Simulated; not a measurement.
# Hf started on a C site in 4H-SiC, 96 atoms, charge 0

All numbers below come from DFT, PBEsol, PAW, plane waves.

Command:

```sh
dft run in.yaml --threads 7 --pin off --max-ram 26600MiB --runs-dir r --events-out ev --progress --plain
```

The input less its lattice and atoms:

```yaml
crystal:
  symmetry: { detect: false }
kpoints:
  mp_grid: { grid: [1, 1, 1], shift: [0.25, 0.25, 0.25] }
hamiltonian:
  xc: pbesol
scf:
  occupations: { method: fermi_dirac, width: 0.01 }
relax:
  f_tol: 0.03
  max_steps: 80
  escape_saddle: false
  adjacent_minimum: "off"
output:
  forces: true
  eigenvalues: true
  populations: true
```

Start:

```
Si C Hf
1.0
     9.23420    0.00000    0.00000
     0.00000   10.66274    0.00000
     0.00000    0.00000   10.07595
Si C Hf
48 47 1
Direct
  0.99998 0.00004 0.49948
  0.33490 0.00065 0.49798
  0.16368 0.25194 0.50533
  0.00120 0.49989 0.50078
  0.66613 0.99966 0.49846
  0.49829 0.24985 0.50028
  0.33274 0.49926 0.50078
  0.16930 0.74991 0.50000
  0.83304 0.24731 0.50570
  0.66529 0.50020 0.49594
  0.49819 0.75014 0.49805
  0.83506 0.74704 0.49843
  0.00171 0.16817 0.25193
  0.33380 0.16663 0.24940
  0.16800 0.41725 0.24935
  0.00133 0.66612 0.24997
  0.66781 0.16423 0.24871
  0.49904 0.41809 0.25414
  0.33124 0.66610 0.25224
  0.16676 0.91671 0.24707
  0.83475 0.41471 0.25159
  0.66344 0.66519 0.25190
  0.49846 0.91728 0.25201
  0.83475 0.91800 0.24829
  0.16421 0.08357 0.74844
  0.00266 0.33441 0.74818
  0.50002 0.08367 0.74806
  0.33138 0.33086 0.74807
  0.16445 0.58349 0.75102
  0.00267 0.83350 0.75166
  0.83203 0.08427 0.74968
  0.66924 0.33199 0.75034
  0.49701 0.58071 0.74935
  0.33476 0.83187 0.75083
  0.83335 0.58100 0.74791
  0.66685 0.83239 0.75077
  0.00359 0.99924 0.00008
  0.33152 0.00141 0.99943
  0.16526 0.25257 0.00070
  0.99521 0.49883 0.00120
  0.66567 0.00047 0.99852
  0.49856 0.24699 0.00264
  0.33425 0.50158 0.00142
  0.16722 0.74991 0.00211
  0.83443 0.25201 0.00268
  0.66666 0.49618 0.00264
  0.49837 0.74927 0.00000
  0.83244 0.75014 0.99821
  0.00246 0.00216 0.18794
  0.33048 0.00034 0.18633
  0.16740 0.25125 0.19181
  0.99982 0.50085 0.18681
  0.66749 0.99837 0.18713
  0.50415 0.24879 0.18688
  0.33471 0.50032 0.18607
  0.16547 0.74979 0.18645
  0.83076 0.24889 0.18957
  0.67068 0.49612 0.19021
  0.50127 0.75040 0.18688
  0.83278 0.74922 0.18673
  0.99808 0.00034 0.68790
  0.33418 0.00179 0.68959
  0.16449 0.24931 0.68851
  0.99938 0.50107 0.68618
  0.66793 0.99912 0.68812
  0.49773 0.24829 0.68510
  0.33369 0.49765 0.68734
  0.16545 0.74928 0.68575
  0.83269 0.24842 0.68841
  0.66719 0.50040 0.68439
  0.49737 0.74930 0.68338
  0.83461 0.75133 0.68854
  0.99687 0.16839 0.43704
  0.32833 0.16666 0.43586
  0.16390 0.42014 0.43548
  0.00298 0.66469 0.44075
  0.66799 0.16857 0.43477
  0.33419 0.66396 0.43624
  0.17116 0.91707 0.43753
  0.83077 0.41968 0.43492
  0.66475 0.66747 0.43594
  0.50049 0.91437 0.43684
  0.83350 0.91448 0.43645
  0.16674 0.08030 0.93782
  0.99972 0.33372 0.93917
  0.50466 0.07999 0.94177
  0.33457 0.33388 0.93998
  0.16643 0.58450 0.93613
  0.99752 0.83417 0.93555
  0.83336 0.08343 0.93700
  0.66945 0.33212 0.93761
  0.50134 0.58200 0.93557
  0.33248 0.83519 0.93923
  0.83215 0.57995 0.93832
  0.66761 0.83504 0.93785
  0.49716 0.41489 0.43863
```

Steps:

| step | energy less the first (eV) | largest force component (eV/Å) |
| --- | --- | --- |
| start | 0.000 | 18.099 |
| 1 | -10.944 | 10.073 |
| 2 | -15.870 | 3.875 |
| 3 | -17.573 | 1.755 |
| 4 | -18.095 | 1.187 |
| 5 | -18.623 | 1.305 |
| 6 | -19.175 | 1.321 |
| 7 | -19.629 | 0.677 |
| 8 | -19.926 | 0.800 |
| 9 | -20.026 | 0.742 |
| 10 | -20.086 | 0.451 |
| 11 | -20.111 | 0.291 |
| 12 | -20.126 | 0.081 |
| 13 | -20.130 | 0.065 |
| 14 | -20.130 | 0.017 |

End:

```
Si C Hf
1.0
     9.23420    0.00000    0.00000
     0.00000   10.66274    0.00000
     0.00000    0.00000   10.07595
Si C Hf
48 47 1
Direct
  0.00008 0.00029 0.50208
  0.32898 0.99535 0.50239
  0.16423 0.25104 0.50093
  0.00401 0.50020 0.49987
  0.66447 0.99918 0.50301
  0.48477 0.23343 0.52421
  0.36083 0.48622 0.48375
  0.16936 0.74616 0.49899
  0.83398 0.24926 0.50570
  0.67741 0.51879 0.52339
  0.49895 0.75065 0.50027
  0.83775 0.75383 0.50214
  0.99784 0.16762 0.25305
  0.32978 0.16707 0.25415
  0.16300 0.41778 0.25094
  0.99938 0.66917 0.25077
  0.66676 0.15643 0.24783
  0.47730 0.42750 0.18317
  0.32911 0.67008 0.24988
  0.16367 0.91805 0.25158
  0.84162 0.42141 0.24654
  0.66441 0.66833 0.25370
  0.49601 0.91555 0.25196
  0.83267 0.91638 0.25328
  0.16568 0.08365 0.75184
  0.99925 0.33387 0.75151
  0.49787 0.07783 0.75748
  0.33019 0.33368 0.75183
  0.16988 0.58219 0.74241
  0.00120 0.83370 0.75095
  0.83189 0.08282 0.75241
  0.66501 0.33371 0.75172
  0.49873 0.58447 0.75112
  0.33271 0.83238 0.75109
  0.83902 0.58633 0.75607
  0.66707 0.83213 0.75119
  0.99819 0.00103 0.00165
  0.33076 0.99988 0.00275
  0.16388 0.25045 0.00129
  0.99957 0.50219 0.99756
  0.66448 0.99817 0.00047
  0.49696 0.25163 0.99911
  0.32464 0.50413 0.99018
  0.16456 0.75087 0.99860
  0.83031 0.25091 0.00110
  0.66290 0.50056 0.99861
  0.49811 0.75065 0.00057
  0.83269 0.75088 0.00219
  0.99713 0.00181 0.18924
  0.33088 0.00089 0.18995
  0.16423 0.25106 0.18888
  0.00079 0.50405 0.18480
  0.66425 0.99464 0.18735
  0.49779 0.24843 0.18756
  0.31021 0.51177 0.17395
  0.16359 0.75347 0.18648
  0.82971 0.25143 0.19096
  0.66593 0.50173 0.18721
  0.49793 0.74977 0.18805
  0.83158 0.75053 0.18964
  0.99925 0.00063 0.68934
  0.33133 0.99860 0.68977
  0.16442 0.24996 0.68826
  0.00094 0.49932 0.68693
  0.66558 0.99891 0.69039
  0.49668 0.24388 0.70411
  0.33949 0.49673 0.68085
  0.16747 0.74988 0.68583
  0.83140 0.25020 0.69039
  0.67175 0.50446 0.70340
  0.49984 0.75043 0.68763
  0.83518 0.75085 0.68914
  0.99843 0.16703 0.44004
  0.32478 0.15921 0.44210
  0.17134 0.41641 0.43717
  0.00080 0.66614 0.43807
  0.66537 0.16347 0.43960
  0.33656 0.66325 0.43628
  0.16382 0.91311 0.43900
  0.83679 0.41870 0.43869
  0.67112 0.67586 0.44163
  0.49786 0.91708 0.43938
  0.83369 0.91948 0.44065
  0.16482 0.08406 0.93986
  0.99726 0.33413 0.93993
  0.49765 0.08099 0.94299
  0.32800 0.33420 0.93807
  0.16141 0.58665 0.92851
  0.99845 0.83510 0.93901
  0.83075 0.08380 0.94065
  0.66553 0.33324 0.93911
  0.49607 0.58571 0.93738
  0.33160 0.83388 0.93913
  0.83324 0.58545 0.94177
  0.66577 0.83235 0.93881
  0.60869 0.36162 0.36902
```

The run converged.

Time: 3.1 min of wall time on 7 threads of a Neoverse-V2 processor, on a host shared with other runs; peak host memory 2.1 GiB.

Problem. How much energy did the relaxation gain, and which atom moved most?

Solution. 20.13 eV in 14 steps, from a start with small random displacements; atom 96 (Hf) moved 1.37 Å, the median atom 0.05 Å (drift of the whole cell removed).

The run had no spin, and a state with a moment may lie lower. The one k point has no symmetry partners, which can distort the end along one axis.
